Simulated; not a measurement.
# Bi₆O polymorphs, one row open

Method: DFT PBE, scalar-relativistic, plane waves, PAW. All cells share a 420 eV cutoff and Γ-centred k meshes spaced at most about 0.3 Å⁻¹ (about 0.25 or finer for metals, 2π included). No spin polarisation.

These are static total energies at zero pressure. Rows are sorted by volume; energies count from the lowest form computed. Coordination counts Bi atoms around O (those within 1.25 times the shortest such distance or 1.15 times the sum of covalent radii, 1.27 where that leaves under three; the shortest distance is added where it exceeds 1.18 times the sum of covalent radii).

| row | form | source | atoms | coordination | V (Å³/atom) | gap on mesh (eV) | ΔE (meV/atom) |
| --- | --- | --- | --- | --- | --- | --- | --- |
| 1 | R-3 | invented | 7 | O 6 from 2.7 Å | 27.7 | 0 | 0 |
| 2 | P4/mmm | invented | 7 | O 6 from 2.5 Å | 27.9 | 0 | 21 |
| 3 | P-31m | invented | 7 | O 6 from 2.6 Å | 27.9 | 0 | 3 |
| 4 | P-3m1 | invented | 7 | O 2 | 30.7 | 0 | ? |
| 5 | P6/mmm | invented | 7 | O 2 | 33.8 | 0 | 138 |

The cell of row 4:

```
Bi O
1.0
     5.54417    0.00000    0.00000
    -2.77209    4.80140    0.00000
     0.00000    0.00000    8.06349
Bi O
6 1
Direct
  0.00000 0.00000 0.27670
  0.00000 0.00000 0.72330
  0.66667 0.33333 0.03294
  0.33333 0.66667 0.96706
  0.33333 0.66667 0.35233
  0.66667 0.33333 0.64767
  0.00000 0.00000 0.00000
```

Question: Estimate the missing energy, and say where the row ranks.

Answer: 20 meV/atom, which puts it above row 3 and level, within the accuracy, with row 2. Counting Bi atoms around O, row 4 has O 2 and the lowest form (row 1) has O 6 from 2.7 Å.

An observed structure of this formula, if there is one, may be missing.

The k mesh leaves some 4 meV/atom of noise in the energy of each metallic cell. Spin–orbit coupling, which can matter for Bi, is left out. Cells relaxed within their symmetry can be saddle points. Some types were kept out of the candidates beforehand, so the set may lack a known form.
